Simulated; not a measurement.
## Forms of Ag₃F: one energy to predict

Level of theory: DFT PBE, scalar-relativistic, plane waves, PAW. All cells share a 420 eV cutoff and Γ-centred k meshes spaced at most about 0.3 Å⁻¹ (about 0.25 or finer for metals, 2π included). No spin polarisation.

All energies are static (0 K, no zero-point motion). Rows are sorted by volume; energies count from the lowest form computed. Coordination counts Ag atoms around F (those within 1.25 times the shortest such distance or 1.15 times the sum of covalent radii; a plus sign parts nearer from farther groups; the shortest distance is added where it is long for a bond).

```tsv
row	form	source	atoms	coordination	V (Å³/atom)	gap on mesh (eV)	ΔE (meV/atom)
1	P6_3/mmc	Materials Project	8	F 12 from 2.8 Å	16.6	0	49
2	BiF3 (D0_3) type, Fm-3m	invented	4	F 8+6 from 2.8 Å	16.6	0	?
3	Pm-3m	invented	4	F 12 from 2.9 Å	16.6	0	32
4	R-3c	invented	8	F 6 from 2.5 Å	17.5	0	0
5	P6/mmm	invented	4	F 12 from 3.1 Å	17.9	0	254
```

The cell of row 2:

```
CELL_PARAMETERS angstrom
0.00000 3.21609 3.21609
3.21609 0.00000 3.21609
3.21609 3.21609 0.00000
ATOMIC_POSITIONS crystal
Ag 0.25000 0.25000 0.25000
Ag 0.75000 0.75000 0.75000
Ag 0.50000 0.50000 0.50000
F 0.00000 0.00000 0.00000
```

Question: Estimate the missing energy, and say where the row ranks.

Answer: 85 meV/atom, which puts it above row 1 and below row 5. Counting Ag atoms around F, row 2 has F 8+6 from 2.8 Å and the lowest form (row 4) has F 6 from 2.5 Å.

The lowest form is an invented cell; the lowest one relaxed from a database has space group P6_3/mmc (No. 194) and lies 49 meV/atom higher.

A magnetic state wasn't ruled out in cells without spin, among them R-3c, Pm-3m, P6_3/mmc, Fm-3m, P6/mmm. Cells relaxed within their symmetry can be saddle points. Some types were kept out of the candidates beforehand, so the set may lack a known form.
